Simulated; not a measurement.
zincblende-structured RhN

The computed numbers are results of PBE, scalar-relativistic (no spin polarisation) in a plane-wave PAW code at 420 eV, Γ-centred 12×12×12 mesh, 0.05 eV Gaussian smearing. The datasets are the program's generated set soft_2.

```xyz
2
Lattice="0.0000 2.2996 2.2996 2.2996 0.0000 2.2996 2.2996 2.2996 0.0000" Properties=species:S:1:pos:R:3 pbc="T T T"
Rh    0.0000    0.0000    0.0000
N     1.1498    1.1498    1.1498
```

This is a trial structure made by placing the elements on a prototype's sites, so it needn't be the stable form.

The geometry was relaxed with PBE and stays fixed; the gap of the first row includes a band path, the others are on their meshes. A negative pressure means that the level wants a smaller cell.

```tsv
level	k-mesh	gap (eV)	P (GPa)	rough cost (core-min)
PBE	12×12×12	metal	0.0	–
```

(1) What do the gap and the pressure become under PBEsol (12×12×12)?

(2) Give the gap and the pressure for r²SCAN (12×12×12, 500 eV).

(3) Give the gap and the pressure for PBE with spin–orbit coupling (12×12×12).

(4) What do the gap and the pressure become under LDA (12×12×12)?

Answers:

(1) Gap zero (metallic), pressure -8.4 GPa; cost of the order of 4 core-seconds.

(2) Gap zero (metallic), pressure -3.8 GPa; cost roughly 7 core-seconds.

(3) Gap zero (metallic), pressure 0.0 GPa; cost roughly 17 core-seconds.

(4) Gap zero (metallic), pressure -13.6 GPa; cost roughly 4 core-seconds.

**Reading the ladder.**

To first order a pressure P at this geometry moves the equilibrium volume by ΔV/V ≈ P/B0, with B0 = 223 GPa from PBE's equation of state: r²SCAN −3.81/222.5 = −1.7 %, about 12.0 Å³/atom; PBEsol −8.37/222.5 = −3.8 %, about 11.7 Å³/atom; LDA −13.64/222.5 = −6.1 %, about 11.4 Å³/atom (from 12.16). These are estimates, not relaxations, and those over 6 % overshoot where the cell shrinks, since it stiffens.

The pressures rise from LDA over PBEsol to PBE. The gradient terms favour an uneven density and so weaken the binding; PBEsol's are smaller than PBE's, and LDA has none.

Pressures are a third of the stress tensor's trace; costs are rough, on shared cores (Arm Neoverse V1).
